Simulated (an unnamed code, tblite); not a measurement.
CaMg$_{2}$Bi$_{2}$: GFN2-xTB, run from Python

These are simulated results from tblite 0.8.0, not measurements. The cell was built from a prototype and was relaxed with r2SCAN in plane waves (unnamed code). It may be hypothetical. All runs are without spin polarisation.

It is trigonal, P-3m1 (No. 164); a = 4.752 Å, c = 7.700 Å in the conventional setting, 30.12 Å³ an atom. Around Ca lie 6 Bi at 3.32 Å; around Mg lie 4 Bi at 2.92–2.97 Å; around Bi lie 4 Mg at 2.92–2.97 Å and 3 Ca at 3.32 Å.

tblite solves periodic systems at the zone centre alone, so the script builds a cluster of 2×2×2 conventional cells (40 atoms), which folds in a coarse mesh of k points.

Input script:

```python
import json
from ase import Atoms
from ase.build import make_supercell
from ase.units import Bohr, GPa, Hartree
from tblite.interface import Calculator

atoms = Atoms(['Ca', 'Mg', 'Mg', 'Bi', 'Bi'],
              cell=[[4.75218492, 0.0, 0.0], [-2.37609246, 4.11551286, 0.0], [0.0, 0.0, 7.69984099]],
              scaled_positions=[[0.0, 0.0, 0.0], [0.333333333, 0.666666667, 0.628273075], [0.666666667, 0.333333333, 0.371726925], [0.333333333, 0.666666667, 0.242043479], [0.666666667, 0.333333333, 0.757956521]],
              pbc=True)
cluster = make_supercell(atoms, [[2, 0, 0], [0, 2, 0], [0, 0, 2]])
calc = Calculator('GFN2-xTB', cluster.numbers, cluster.positions / Bohr, lattice=cluster.cell[:] / Bohr, periodic=cluster.pbc)
calc.set('temperature', 0.02 / Hartree)
calc.set('max-iter', 150)
res = calc.singlepoint()
levels = res.get('orbital-energies') * Hartree
nv = round(res.get('orbital-occupations').sum() / 2)
cells = len(cluster) // len(atoms)
out = {'energy_per_cell': res.get('energy') * Hartree / cells, 'homo': levels[nv - 1], 'lumo': levels[nv],
       'stress': (-res.get('virial') * Hartree / cluster.get_volume() / GPa).tolist(), 'charges': res.get('charges')[:len(atoms)].tolist(), 'electrons': 2 * nv / cells}
json.dump(out, open('results.json', 'w'))
for key, value in out.items():
    print(key, value)
```

Command: `python run.py`.

What it printed:

```
------------------------------------------------------------
  cycle        total energy    energy error   density error
------------------------------------------------------------
      1     -42.11683347249  -4.2234867E+01   5.8109056E-01
      2     -44.14413903060  -2.0273056E+00   6.6660385E-01
      3     -48.96620883384  -4.8220698E+00   3.3844036E-01
      4     -48.85977539747   1.0643344E-01   3.1391091E-01
      5     -50.08681253711  -1.2270371E+00   1.6579432E-01
      6     -49.83250370997   2.5430883E-01   3.0554291E-01
      7     -49.81232451493   2.0179195E-02   2.2611219E-01
      8     -50.03511422552  -2.2278971E-01   2.0945625E-01
      9     -50.08215515116  -4.7040926E-02   1.7189955E-01
     10     -50.08197546861   1.7968255E-04   1.6681815E-01
     11     -50.01527445471   6.6701014E-02   1.6187185E-01
     12     -50.05814461384  -4.2870159E-02   1.5083702E-01
     13     -50.09404907583  -3.5904462E-02   1.3780779E-01
     14     -50.07882021461   1.5228861E-02   8.9487981E-02
     15     -50.15839715612  -7.9576942E-02   6.9179999E-02
     16     -50.15814534208   2.5181404E-04   2.5550760E-02
     17     -50.17075269291  -1.2607351E-02   2.2568763E-02
     18     -50.17971171002  -8.9590171E-03   2.0210113E-02
     19     -50.19036010125  -1.0648391E-02   1.5229836E-02
     20     -50.19181639299  -1.4562917E-03   1.4477186E-02
     21     -50.18926401260   2.5523804E-03   1.5901617E-02
     22     -50.19512022198  -5.8562094E-03   1.4832568E-02
     23     -50.19578314713  -6.6292515E-04   1.3342222E-02
     24     -50.19506143506   7.2171208E-04   1.1574631E-02
     25     -50.20069339550  -5.6319604E-03   6.2259333E-03
     26     -50.20114553331  -4.5213781E-04   5.4516976E-03
     27     -50.20120925559  -6.3722277E-05   5.0251656E-03
     28     -50.20121935916  -1.0103572E-05   4.6886411E-03
     29     -50.20121175865   7.6005103E-06   4.4907413E-03
     30     -50.20123440459  -2.2645945E-05   4.2785668E-03
     31     -50.20127589116  -4.1486571E-05   4.1073016E-03
     32     -50.20158360616  -3.0771500E-04   3.2778995E-03
     33     -50.20175573725  -1.7213109E-04   2.2634810E-03
     34     -50.20178724699  -3.1509735E-05   1.7878899E-03
     35     -50.20184913918  -6.1892196E-05   1.1510308E-03
     36     -50.20185097699  -1.8378048E-06   1.1069287E-03
     37     -50.20185540320  -4.4262136E-06   1.0920717E-03
     38     -50.20185773564  -2.3324365E-06   1.0341796E-03
     39     -50.20185210098   5.6346573E-06   1.0130332E-03
     40     -50.20184888088   3.2201051E-06   9.9703059E-04
     41     -50.20184886531   1.5562613E-08   9.9726232E-04
     42     -50.20184192593   6.9393828E-06   1.0810437E-03
     43     -50.20183298994   8.9359954E-06   1.1407544E-03
     44     -50.20184188020  -8.8902635E-06   9.8497408E-04
     45     -50.20184999276  -8.1125574E-06   8.5292767E-04
     46     -50.20185519516  -5.2024035E-06   7.4085597E-04
     47     -50.20185705564  -1.8604838E-06   7.0982354E-04
     48     -50.20185935270  -2.2970514E-06   6.3988220E-04
     49     -50.20186394994  -4.5972463E-06   4.9022052E-04
     50     -50.20186459681  -6.4686910E-07   4.5787234E-04
     51     -50.20186447905   1.1776586E-07   4.5589325E-04
     52     -50.20186598971  -1.5106601E-06   4.0373931E-04
     53     -50.20186766473  -1.6750248E-06   3.4372443E-04
     54     -50.20186794986  -2.8513136E-07   3.2302028E-04
     55     -50.20186795854  -8.6816883E-09   3.2176578E-04
     56     -50.20186825386  -2.9532029E-07   3.0310331E-04
     57     -50.20186876517  -5.1131047E-07   2.4916861E-04
     58     -50.20186911148  -3.4630440E-07   2.1435787E-04
     59     -50.20186919713  -8.5656154E-08   2.0611536E-04
     60     -50.20186919098   6.1515451E-09   2.0623455E-04
     61     -50.20186921308  -2.2099762E-08   2.0085051E-04
     62     -50.20186948480  -2.7171499E-07   1.7947069E-04
     63     -50.20186967366  -1.8886389E-07   1.6019987E-04
     64     -50.20186997571  -3.0205011E-07   1.2312728E-04
     65     -50.20187003108  -5.5371288E-08   1.1486378E-04
     66     -50.20187016659  -1.3550318E-07   8.8981117E-05
     67     -50.20187020495  -3.8366586E-08   7.8613655E-05
     68     -50.20187020405   9.0759045E-10   7.9147034E-05
     69     -50.20187025361  -4.9565259E-08   6.3731276E-05
     70     -50.20187028900  -3.5389760E-08   4.7218398E-05
     71     -50.20187030429  -1.5290397E-08   4.2035575E-05
     72     -50.20187030349   7.9848661E-10   4.2246010E-05
     73     -50.20187030819  -4.7006736E-09   3.9701635E-05
     74     -50.20187032300  -1.4806830E-08   3.3543142E-05
     75     -50.20187033155  -8.5504794E-09   2.9277380E-05
     76     -50.20187033144   1.0815882E-10   2.9409929E-05
     77     -50.20187033424  -2.7965612E-09   2.7930686E-05
     78     -50.20187034680  -1.2566211E-08   1.7494565E-05
------------------------------------------------------------

energy_per_cell -170.7578091440182
homo -7.749631413356668
lumo -7.74963117684527
stress [[3.9940764998628557, -7.892555114956371e-05, 5.678927203364635e-07], [-7.892555114974739e-05, 3.993985853322689, -1.0219861147633594e-06], [5.678927203565138e-07, -1.0219861149537468e-06, -3.3896611280896245]]
charges [0.42664003783370297, 0.24091516290035053, 0.24091549814037802, -0.4541907299430543, -0.4542999191845507]
electrons 16.0
```

The cycle table is in hartree for the whole cluster, and the lines after it are in eV (the energy for one cell). The printed stress is in GPa and positive in compression, and the pressure is its mean diagonal.

GFN2-xTB gives no gap at the points read. On the same cell, plane-wave PBE (unnamed code, 6×6×4 k points and the special points) gives a gap of 0.52 eV and r2SCAN a gap of 1.10 eV; on shared hosts these took about 8.1 and 17 core-seconds on the 5-atom cell. Spin-orbit coupling, left out in all these runs, can cut or reorder the gap by tenths of an eV, up to about 1 eV with Pb or Bi. This method closes a gap that PBE finds, a failure in kind.

The same script was run on cells scaled at fixed shape and fractional coordinates:

```tsv
volume (Å³/atom)	energy (meV/atom)	pressure (GPa, positive in compression)	gap (eV)
26.50	86.5	5.39	0.04
28.31	29.8	3.81	0.01
30.12	0.0	1.53	0.00
31.93	-7.7	-0.11	0.00
33.73	0.5	-1.34	0.00
```

A Birch-Murnaghan fit puts the minimum at 31.83 Å³/atom, 5.7 % above the given cell, with a bulk modulus of 25.9 GPa at fixed shape.

xTB was fitted mostly to molecules, and a small cluster samples few k points, so gaps, pressures and kinks along a curve can be far from a solid's.

Spin-orbit coupling is left out; in compounds of Pb, Bi, Tl or Hg it can lower a gap by up to about 1 eV, split its edges or invert the bands.
